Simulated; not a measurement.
Level of theory: DFT PBE, scalar-relativistic, plane waves, PAW. Settings: cutoff 420 eV, Γ-centred meshes spaced at most about 0.3 Å⁻¹, and about 0.25 Å⁻¹ or finer for metals (2π included), Gaussian smearing. No spin polarisation.

These are static total energies at zero pressure.

**Question.** Which of these relaxed structures of Ir4Pt is the lowest in energy?
A.

```xyz
5
Lattice="-3.1960 3.1960 1.9187 3.1960 -3.1960 1.9187 3.1960 3.1960 -1.9187" Properties=species:S:1:pos:R:3 pbc="T T T"
Ir    1.8931    0.0000    0.0000
Ir    4.4989    0.0000    0.0000
Ir    0.0000    1.8931    0.0000
Ir    0.0000    4.4989    0.0000
Pt    0.0000    0.0000    1.9187
```

B.

```xyz
5
Lattice="4.3165 0.0000 0.0000 -2.1583 3.7382 0.0000 0.0000 0.0000 5.3201" Properties=species:S:1:pos:R:3 pbc="T T T"
Ir    0.0000    2.4921    4.0754
Ir    2.1583    1.2461    1.2447
Ir    0.0000    2.4921    1.2447
Ir    2.1583    1.2461    4.0754
Pt    0.0000    0.0000    2.6600
```

C.

```xyz
5
Lattice="2.7565 0.0000 0.0000 -1.3782 2.3872 0.0000 0.0000 0.0000 11.2040" Properties=species:S:1:pos:R:3 pbc="T T T"
Ir    0.0000    1.5915    8.9157
Ir    0.0000    1.5915    4.4793
Ir    1.3782    0.7957    2.2883
Ir    1.3782    0.7957    6.7247
Pt    0.0000    0.0000    0.0000
```

**Answer.** C. The next of these, A, lies 196 meV/atom higher. Forms: C P-3m1; A I4/mmm; B P6/mmm. Counting all near atoms (those within 1.25 times the shortest distance at each site; a plus sign parts nearer from farther groups): C has Ir 12, Pt 12; A has Ir 9, Pt 8; B has Ir 4+4, Pt 12. All come from invented guesses. Even the lowest of the cells shown lies +0.06 eV/atom against the elements.

Spin–orbit coupling, which can matter for Ir and Pt, is left out. Cells relaxed within their symmetry can be saddle points. Some candidate types were left out of the draw beforehand, so a known form may be missing.
